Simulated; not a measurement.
## Structure search for Cd5Te2Se3

The calculation used DFT PBE, scalar-relativistic, plane waves, PAW. All cells share a 420 eV cutoff and Γ-centred k meshes spaced at most about 0.3 Å⁻¹ (about 0.25 or finer for metals, 2π included). No spin polarisation.

Formation energies are uncorrected and refer to the elements' standard structures at the same level.

These are static total energies at zero pressure. The comparison covers the computed candidates alone. The k mesh leaves some 4 meV/atom of noise in the energy of each metallic cell. Spin–orbit coupling, which can matter for Te, is left out. Kohn–Sham gaps at this level usually fall short of measured ones. The missing spin–orbit coupling can work the other way here. The zero gap of R3m may come from the functional, which often closes small gaps. The reference forms of Se and Te are held partly by dispersion forces, which this level lacks.

Invented guesses were relaxed alike, and ends that match in structure were merged. ΔE counts from the first row. Coordination counts Se or Te atoms around Cd (for each partner element, those within 1.25 times its shortest distance or 1.15 times the sum of covalent radii, where it is the nearest in units of that sum or under 1.3). The ends were matched against large subsets of the Crystallography Open Database and the Materials Project, so a missing match doesn't prove that a structure is unreported.

```csv
#,reached from,type and space group,atoms,Å³/atom,coordination,ΔE (meV/atom),gap on mesh (eV),in databases
1,Te and Se ordered on zinc blende sites,I-4m2 (No. 119),10,32.2,Cd 4,0,0.37,no match
2,Te and Se ordered on zinc blende sites,I-4m2 (No. 119),10,32.2,Cd 4,2,0.39,no match
3,Te and Se ordered on zinc blende sites,R3m (No. 160),10,32.2,Cd 4,6,0.00,no match
```

The first two are tied within the noise. The first: Space group I-4m2 (No. 119), tetragonal, a = 4.510 Å, c = 31.706 Å. Cd on a site of symmetry 2mm has 4 Se at 2.70 Å; Cd on a second site of symmetry 2mm is surrounded by 2 Se at 2.71 Å and 2 Te at 2.84 Å; Cd on a site of symmetry -4m2 has 4 Te at 2.84 Å; Te is surrounded by 4 Cd at 2.84 Å; Se on a site of symmetry 2mm is surrounded by 4 Cd at 2.70–2.71 Å; 1 more site not described. Its energy over the elements is −0.555 eV/atom. It lies below the elements, which doesn't yet make it stable against other compounds or structures. An observed structure of this formula, if there is one, may be missing.

```cif
data_structure
_symmetry_space_group_name_H-M 'P 1'
_symmetry_Int_Tables_number 1
_cell_length_a 16.1704
_cell_length_b 16.1704
_cell_length_c 16.1704
_cell_angle_alpha 163.968
_cell_angle_beta 163.968
_cell_angle_gamma 22.748
_cell_volume 322.45
loop_
_atom_site_label
_atom_site_type_symbol
_atom_site_fract_x
_atom_site_fract_y
_atom_site_fract_z
_atom_site_occupancy
Cd1 Cd 0.79687 0.79687 0.00000 1
Cd2 Cd 0.39103 0.39103 0.00000 1
Cd3 Cd 0.00000 0.00000 0.00000 1
Cd4 Cd 0.60898 0.60898 0.00000 1
Cd5 Cd 0.20314 0.20314 0.00000 1
Te1 Te 0.94547 0.44547 0.50000 1
Te2 Te 0.55453 0.05453 0.50000 1
Se1 Se 0.34386 0.84386 0.50000 1
Se2 Se 0.15614 0.65614 0.50000 1
Se3 Se 0.75000 0.25000 0.50000 1
```

The second: Space group I-4m2 (No. 119), tetragonal, a = 4.506 Å, c = 31.758 Å. Cd on a site of symmetry 2mm has 2 Se at 2.71 Å and 2 Te at 2.84 Å; Cd on a second site of symmetry 2mm has 2 Se at 2.71 Å and 2 Te at 2.84 Å; Te is surrounded by 4 Cd at 2.84 Å; Se on a site of symmetry -4m2 has 4 Cd at 2.71 Å; 2 more sites not described. Counting Se or Te atoms around Cd, the first and the second both have Cd 4. Cells relaxed within their symmetry can be saddle points.

```yaml
crystal:
  lattice:
    - [-2.25307, 2.25307, 15.87886]
    - [2.25307, -2.25307, 15.87886]
    - [2.25307, 2.25307, -15.87886]
  atoms:
    - { symbol: Cd, position: [0.70264, 0.70264, 0.00000] }
    - { symbol: Cd, position: [0.29736, 0.29736, 0.00000] }
    - { symbol: Cd, position: [0.90585, 0.90585, 0.00000] }
    - { symbol: Cd, position: [0.50000, 0.50000, 0.00000] }
    - { symbol: Cd, position: [0.09415, 0.09415, 0.00000] }
    - { symbol: Te, position: [0.85159, 0.35159, 0.50000] }
    - { symbol: Te, position: [0.64841, 0.14841, 0.50000] }
    - { symbol: Se, position: [0.25000, 0.75000, 0.50000] }
    - { symbol: Se, position: [0.45306, 0.95306, 0.50000] }
    - { symbol: Se, position: [0.04694, 0.54694, 0.50000] }
```
